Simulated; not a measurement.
This Sn3GeSe4 structure is the end of a relaxation. The cell was found from a structure generator's guess, not taken from experiment.

These are results of DFT PBE, scalar-relativistic, plane waves, PAW, not measurements. Cutoff 420 eV, Γ-centred mesh, Gaussian smearing, no spin polarisation.

```yaml
crystal:
  lattice:
    - [-2.98736, 2.98736, 5.96670]
    - [2.98736, -2.98736, 5.96670]
    - [2.98736, 2.98736, -5.96670]
  atoms:
    - { symbol: Sn, position: [0.50000, 0.50000, 0.00000] }
    - { symbol: Sn, position: [0.75000, 0.25000, 0.50000] }
    - { symbol: Sn, position: [0.25000, 0.75000, 0.50000] }
    - { symbol: Ge, position: [0.00000, 0.00000, 0.00000] }
    - { symbol: Se, position: [0.75890, 0.75890, 0.00000] }
    - { symbol: Se, position: [0.24110, 0.24110, 0.00000] }
    - { symbol: Se, position: [0.50000, 0.00000, 0.50000] }
    - { symbol: Se, position: [0.00000, 0.50000, 0.50000] }
```

Formation energies are uncorrected and refer to the elements' standard structures at the same level. The references include grey tin.

Task: Find its symmetry and describe it.

Result: I4/mmm (No. 139), with Sn and Ge ordered on rock salt sites. Conventional cell: a = 5.975 Å, c = 11.933 Å. Sn on a site of symmetry 4/mmm is surrounded by 6 Se at 2.99–3.09 Å; Sn on a site of symmetry -4m2 is surrounded by 6 Se at 2.98–2.99 Å; Ge is surrounded by 6 Se at 2.88–2.99 Å; Se on a site of symmetry 4mm has 1 Ge at 2.88 Å and 5 Sn at 2.99–3.09 Å; 1 more site not described.

Task: How far does it lie from the elements in energy?

Result: −0.36 eV/atom.

Task: Is it a metal?

Result: It can't be told: by band count a gap of 0.05 eV opens on the 10×10×10 mesh, less than the smearing, so the run treats the cell as a metal.

The last run used a 10×10×10 mesh for its 8-atom cell and Gaussian smearing of 0.10 eV. The reference form of Se is held partly by dispersion forces, which this level lacks. Symmetry constrained the relaxation, so the result can be a saddle point. Another cell of Sn3GeSe4 relaxed alike, in Pm, lies 15 meV/atom lower, so this cell isn't the stable form at this level.

Wall times with 8 atoms in the input, where recorded: PBE single point, 6.9 s; PBE cell relaxation (3 runs), 2 to 6 min each. They ran on one thread of Intel Xeon 6975P-C (Granite Rapids). Launch command: `dft run input.yaml --threads 1 --pin off --max-ram 2560MiB --backend cpu --events-out ev --progress --plain --runs-dir out`. This isn't a like-for-like benchmark. The hosts were shared with other jobs. The program was a development build.
